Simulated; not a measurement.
**LaZn: single run**

Input:

```yaml
crystal:
  lattice:
    - [3.639005, 0.0, 0.0]
    - [0.0, 3.639005, 0.0]
    - [0.0, 0.0, 3.745701]
  atoms:
    - { symbol: La, position: [0.5, 0.5, 0.5] }
    - { symbol: Zn, position: [0.0, 0.0, 0.0] }
  symmetry: { tolerance: 0.0003 }
kpoints:
  mp_grid: { grid: [5, 5, 5], shift: [0, 0, 0] }
magnetization:
  spin_polarized: false
scf:
  occupations: { method: fermi_dirac, width: 0.011 }
  max_iter: 60
hamiltonian:
  pseudopotentials: { kind: paw }
  xc: r2scan
basis:
  ecutwfc: "30 meV"
output:
  forces: true
  stress: true
  eigenvalues: true
```

Run with:

```bash
dft run input.yaml --threads 1 --pin off --max-ram 2560MiB --backend cpu --events-out ev --progress --plain --runs-dir out
```

Origin of the cell: a known structure type with other elements, at an estimated volume, so it need not be a known compound.

Output:

```
Error: inconsistent input (basis.ecutwfc, kpoints): the smallest per-k basis holds n_pw = 0 plane waves (k-point 1, counted from 0 among those solved) but the deck needs at least 13 band(s) per channel, and no run solves more bands than the smallest per-k basis has plane waves; raise basis.ecutwfc until the smallest per-k basis, which caps the automatic band count, holds at least 13 plane waves
```

What is wrong with this input?

It holds a cutoff in the wrong unit: `basis.ecutwfc` typed as "30 meV". The input was rejected before any iteration.

Cost: the run behind this (2 atoms in its input) lasted 0.2 s of wall time on one thread of Arm Neoverse V2, with a peak memory of 0.085 GiB. The host was shared with other jobs. The program was a development build.
